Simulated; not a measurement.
**A decomposition energy, worked out: TePtSe**

All numbers below come from an electronic-structure code, DFT PBE, scalar-relativistic, plane waves, PAW. All cells share a 420 eV cutoff and Γ-centred k meshes spaced at most about 0.3 Å⁻¹ (about 0.25 or finer for metals, 2π included). No spin polarisation.

Formation energies are uncorrected and refer to the elements' standard structures at the same level.

Temperature and zero-point effects are left out. No dispersion correction is applied, so the spacing and binding between layers, chains or molecules are poorly described (PtSe2 P-3m1, Te2Pt P-3m1). These runs have no spin–orbit coupling, which can matter for Pt and Te. The reference forms of Se and Te are held partly by dispersion forces, which this level lacks.

A trial structure of TePtSe (reached from: random cell; relaxed: space group P2/m (No. 10), a = 5.077 Å, b = 2.906 Å, c = 5.483 Å, β = 108.0°) has a formation energy of 0.118 eV/atom. It holds Te–Te chains (shortest 2.91 Å). At its composition the lowest mixture among the elements and 11 reference phases computed alike (others may be missing) consists of these:

```csv
phase,source,ΔE_f (eV/atom)
PtSe2 (P-3m1),Materials Project,-0.398
Te2Pt (P-3m1),COD,-0.388
```

Question: Write the balanced decomposition and find its energy per atom, per formula unit and per mole of formula units.

Answer: Balancing Te, Pt and Se gives 2 TePtSe → PtSe2 + Te2Pt. The left side holds 6 atoms, and the products take 3/6 (PtSe2) and 3/6 (Te2Pt) of them. The mixture therefore lies at 3/6 × (-0.398) + 3/6 × (-0.388) = -0.393 eV/atom. The reaction energy is -0.393 − (0.118) = -0.511 eV/atom. Times 3 atoms that is -1.533 eV per TePtSe, and times 96.485 it is -148 kJ per mole of TePtSe. Decomposition is downhill, so the trial structure is unstable against this mixture.
